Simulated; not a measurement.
Input

```yaml
crystal:
  lattice:
    - [0.0, 2.6151646914, 2.6151646914]
    - [2.6151646914, 0.0, 2.6151646914]
    - [2.6151646914, 2.6151646914, 0.0]
  atoms:
    - { symbol: Yb, position: [0.0, 0.0, 0.0] }
hamiltonian:
  xc: pbe
  pseudopotentials:
    kind: paw_fr
    paw:
      Yb: "pseudopotentials/Yb.paw"
basis:
  ecutwfc: 420
  fft_grid_basis: typed
kpoints:
  mp_grid: { grid: [10, 10, 10], shift: [0, 0, 0] }
magnetization:
  noncollinear: true
  spin_orbit: true
scf:
  occupations: { method: fermi_dirac, width: 0.1 }
```

Terminal output

```
Engine: dft, x86_64-unknown-linux-gnu
Pseudopotentials: kind: paw_fr
Pseudopotential: Yb, paw_fr, valence charge 24, recommended cutoff 420 eV (normal) 
Functional definition: PBE
  parameter kappa = 0.804
  parameter beta = 0.06672455060314922
  exchange = pbe_x(kappa = kappa, mu = beta*pi^2/3)
  correlation = pbe_c(beta = beta)
non-collinear run that drives no moment, with spin-orbit: no starting moment large enough to seed its density (crystal.atoms[].spin), no starting occupations that ask for one, no magnetisation constraint and no magnetic field, so the semilocal B_xc is pinned to zero
Crystal: 1 atoms, lattice volume = 35.771 Å³
Basis set: ecut = 420 eV, 725 PW (Γ)
Bands: 32, of which v1, the nominal top of the filled ones, is band 24 counted from 1 (23 counted from 0)
Symmetry: 48 space group operations + 48 with time reversal
Magnetic group: BNS 225.117 (UNI 1619), of the structure as read, at distance tolerance 3.3e-5 Å
k-points: 47 of 1000
Projection manifold: j_resolved (fully-relativistic pseudo-atomic orbitals)
Non-local potential: Yb, projectors of the file, l = 0: 3, l = 1: 4, l = 2: 4, l = 3: 6
PAW form: soft (Blöchl's): semilocal exchange-correlation on the pseudo side does not see the compensation charge
PAW one-centre angular grid: Yb, 590 points (default); XC on 64 Gauss nodes
Initial density: superposition of atomic densities (chi_scale 0.1, normalization cell)
Initial wavefunctions: pseudopotential atomic-orbital guess
Functional: x = pbe(κ = 0.804, μ = 0.2195149727645171), c = pbe(β = 0.06672455060314922)
SCF iter   1: F=—  HF=-13811.034381 eV  |F-HF|=—  |Δ(HF+E_count)|=         —  Δρ=3.75e-2  dr2=4.72e-1  dr2_m=0.00e0 (ungated)  ethr=3.10e-3  |M|=0.00e0 ∫|m|=0.00e0 μB  |m|>n=0.0e0 m-floor=0.0e0 τ_xc=0.0e0  β_m=0.30  ⟨swp⟩=6.7  Hψ=3843  notcnv=0
spin=Noncollinear: Kerker preconditioning applied to the charge; magnetization (m_x, m_y, m_z) channels mix plain (no charge-response kernel on spin).
SCF iter   2: F=—  HF=-13811.209746 eV  |F-HF|=—  |Δ(HF+E_count)|=   1.75e-1  Δρ=6.16e-2  dr2=1.01e0  dr2_m=0.00e0 (ungated)  ethr=1.96e-3  |M|=0.00e0 ∫|m|=0.00e0 μB  |m|>n=0.0e0 m-floor=0.0e0 τ_xc=0.0e0  β_m=0.20  ⟨swp⟩=2.9  Hψ=1575  notcnv=0  defer=6  recentre
SCF iter   3: F=—  HF=-13811.013727 eV  |F-HF|=—  |Δ(HF+E_count)|=   1.96e-1  Δρ=1.15e-2  dr2=3.59e-2  dr2_m=0.00e0 (ungated)  ethr=1.96e-3  |M|=0.00e0 ∫|m|=0.00e0 μB  |m|>n=0.0e0 m-floor=0.0e0 τ_xc=0.0e0  β_m=0.60  ⟨swp⟩=2.7  Hψ=1456  notcnv=0  defer=16
SCF iter   4: F=—  HF=-13811.018639 eV  |F-HF|=—  |Δ(HF+E_count)|=   4.91e-3  Δρ=1.44e-2  dr2=7.58e-2  dr2_m=0.00e0 (ungated)  ethr=1.50e-4  |M|=0.00e0 ∫|m|=0.00e0 μB  |m|>n=0.0e0 m-floor=0.0e0 τ_xc=0.0e0  β_m=0.60  ⟨swp⟩=2.1  Hψ=1411  notcnv=0  defer=8
SCF iter   5: F=—  HF=-13811.015332 eV  |F-HF|=—  |Δ(HF+E_count)|=   3.31e-3  Δρ=1.08e-3  dr2=6.64e-4  dr2_m=0.00e0 (ungated)  ethr=1.50e-4  |M|=0.00e0 ∫|m|=0.00e0 μB  |m|>n=0.0e0 m-floor=0.0e0 τ_xc=0.0e0  β_m=0.80  ⟨swp⟩=1.0  Hψ=746  notcnv=0  defer=8
SCF iter   6: F=—  HF=-13811.016751 eV  |F-HF|=—  |Δ(HF+E_count)|=   1.42e-3  Δρ=8.86e-3  dr2=2.30e-2  dr2_m=0.00e0 (ungated)  ethr=2.77e-6  |M|=0.00e0 ∫|m|=0.00e0 μB  |m|>n=0.0e0 m-floor=0.0e0 τ_xc=0.0e0  β_m=0.80  ⟨swp⟩=2.0  Hψ=1343  notcnv=0  defer=8
SCF iter   7: F=—  HF=-13811.015622 eV  |F-HF|=—  |Δ(HF+E_count)|=   1.13e-3  Δρ=3.22e-3  dr2=3.05e-3  dr2_m=0.00e0 (ungated)  ethr=2.77e-6  |M|=0.00e0 ∫|m|=0.00e0 μB  |m|>n=0.0e0 m-floor=0.0e0 τ_xc=0.0e0  β_m=0.62  ⟨swp⟩=2.0  Hψ=1095  notcnv=0  defer=8
SCF iter   8: F=—  HF=-13811.015472 eV  |F-HF|=—  |Δ(HF+E_count)|=   1.51e-4  Δρ=1.10e-3  dr2=3.65e-4  dr2_m=0.00e0 (ungated)  ethr=2.77e-6  |M|=0.00e0 ∫|m|=0.00e0 μB  |m|>n=0.0e0 m-floor=0.0e0 τ_xc=0.0e0  β_m=0.45  ⟨swp⟩=1.0  Hψ=841  notcnv=0  defer=10
SCF iter   9: F=—  HF=-13811.015453 eV  |F-HF|=—  |Δ(HF+E_count)|=   1.86e-5  Δρ=1.22e-4  dr2=5.22e-6  dr2_m=0.00e0 (ungated)  ethr=1.52e-6  |M|=0.00e0 ∫|m|=0.00e0 μB  |m|>n=0.0e0 m-floor=0.0e0 τ_xc=0.0e0  β_m=0.54  ⟨swp⟩=1.0  Hψ=755  notcnv=0  defer=10
SCF iter  10: F=—  HF=-13811.015454 eV  |F-HF|=—  |Δ(HF+E_count)|=   8.45e-7  Δρ=7.42e-5  dr2=1.50e-6  dr2_m=0.00e0 (ungated)  ethr=2.18e-8  |M|=0.00e0 ∫|m|=0.00e0 μB  |m|>n=0.0e0 m-floor=0.0e0 τ_xc=0.0e0  β_m=0.77  ⟨swp⟩=2.3  Hψ=1246  notcnv=0  defer=10
SCF iter  11: F=-13811.015454 eV  HF=-13811.015454 eV  |F-HF|=2.38e-9  |Δ(HF+E_count)|=   8.18e-8  Δρ=5.14e-6  dr2=5.56e-9  dr2_m=0.00e0 (ungated)  ethr=4.17e-10  |M|=0.00e0 ∫|m|=0.00e0 μB  |m|>n=0.0e0 m-floor=0.0e0 τ_xc=0.0e0  ⟨swp⟩=2.5  Hψ=2383  notcnv=0
SCF 1 converged in 11 iterations: F = -13811.015454 eV  dr2 = 5.56e-9
SCF converged after 11 iterations
Magnetization: |M| = 0.0000 μB,  M = (+0.0000, +0.0000, +0.0000) μB
Absolute magnetization: 0.0000 μB (∫|m|)
  site 0: m = (+0.0000, +0.0000, +0.0000) μB, |m| = 0.0000 μB  (R = 1.53 Å)
Free energy (F): -13811.015454 eV
Harris-Foulkes:  -13811.015454 eV  (|F-HF|=2.38e-9)
Internal energy: -13810.891352 eV  (E = F + TS)
E sigma→0 (E₀):  -13810.953403 eV
Entropy (-TS):   -0.124102 eV (-124.102 meV/atom)
Fermi energy:    10.767348 eV
--- Per-component energies (eV) ---
  E_band       = -11.046451
  E_kinetic    = 355.469574
  E_local      = -6260.780135  (includes V_loc(G=0)·N_el)
  E_nonlocal   = 543.097599
  E_hartree    = 2716.163395
  E_xc         = -163.530105
  E_vxc        = -203.634485  (∫ρ·V_xc dr)
  E_paw        = -7366.001079  (= ΣΔE_a)
  E_vpaw       = 122.478201  (= ΣTr[D̂ρ^β])
  E_aug_tail   = 0.000003  (compensation charges beyond the density's cutoff)
  E_ewald      = -3635.310604
  E_smearing   = -0.124102  (= −TS)
  E_closure    = 0.000000  (closes the sum)
  Σ components = -13811.015454   (vs F -13811.015454, Δ=0.00e0)
```

Cost: the run behind this took 11 s of wall time on one thread (processor not recorded). The program was a development build.
